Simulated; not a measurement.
The elements of this relaxed trial crystal are hidden behind letters.

```
lattice vectors (Å)
   7.0769    0.0000    0.0000
  -3.5384    6.1287    0.0000
   0.0000    0.0000    3.4933
fractional positions
X 0.4946 0.5054 0.0000
X 0.0108 0.5054 0.0000
X 0.4946 0.9892 0.0000
Z 0.0000 0.0000 0.0000
Q 0.6341 0.8171 0.5000
Q 0.6667 0.3333 0.5000
Q 0.1829 0.3659 0.5000
Q 0.1829 0.8171 0.5000
```

These are results of an electronic-structure code, DFT PBE, scalar-relativistic, plane waves, PAW, not measurements. Cutoff 420 eV, Γ-centred 6×6×10 mesh (8-atom cell), Gaussian smearing of 0.10 eV, no spin polarisation.

```
Space group                               : P-6m2 (No. 187)
Conventional cell                         : a = 7.077 Å, c = 3.493 Å
Volume per atom                           : 18.94 Å³
Density                                   : 8.58 g/cm³
Energy over the elements                  : −1.05 eV/atom
Gap on the 6×6×10 mesh of the 8-atom cell : 0 eV (a metal)
```

Energies are uncorrected and count from the elements' standard states at the same level.

Q: X is a d-block element of period 6, Z is a p-block element of period 5 and Q is a p-block element of period 3. Which elements are they?

A: X = Hf, Z = Sn, Q = S, so the formula is Hf3SnS4. Density times volume gives a mean mass of 8.58 × 18.94/1.6605 = 97.9 u per atom, and this set has 97.8 u. Hf is surrounded by 6 S at 2.59–2.74 Å, 6 Hf at 3.42–3.65 Å and 2 Sn at 3.54 Å; around Sn lie 6 S at 2.84 Å, 2 Sn at 3.49 Å and 6 Hf at 3.54 Å; S on a site of symmetry mm2 has 4 Hf at 2.59 Å and 2 Sn at 2.84 Å; 1 more site not described. Other sets within the hints have nearly the same mass, so mass alone doesn't settle it; this one was computed.

Spin–orbit coupling, which can matter for Hf, is left out. A structure relaxed within its symmetry needn't be a true minimum. Another cell of the same search, in P3m1, lies 166 meV/atom lower, so this cell isn't the stable form at this level.

Cost: 3 of the runs behind this (PBE cell relaxation; inputs of 8 atoms) took 28 s to 7.4 min of wall time each, on one thread of Intel Xeon at 2.7 GHz. Launch command: `dft run input.yaml --threads 1 --pin off --max-ram 2560MiB --backend cpu --events-out ev --progress --plain --runs-dir out`. The hosts were shared, so the times are rough. The program was a development build.
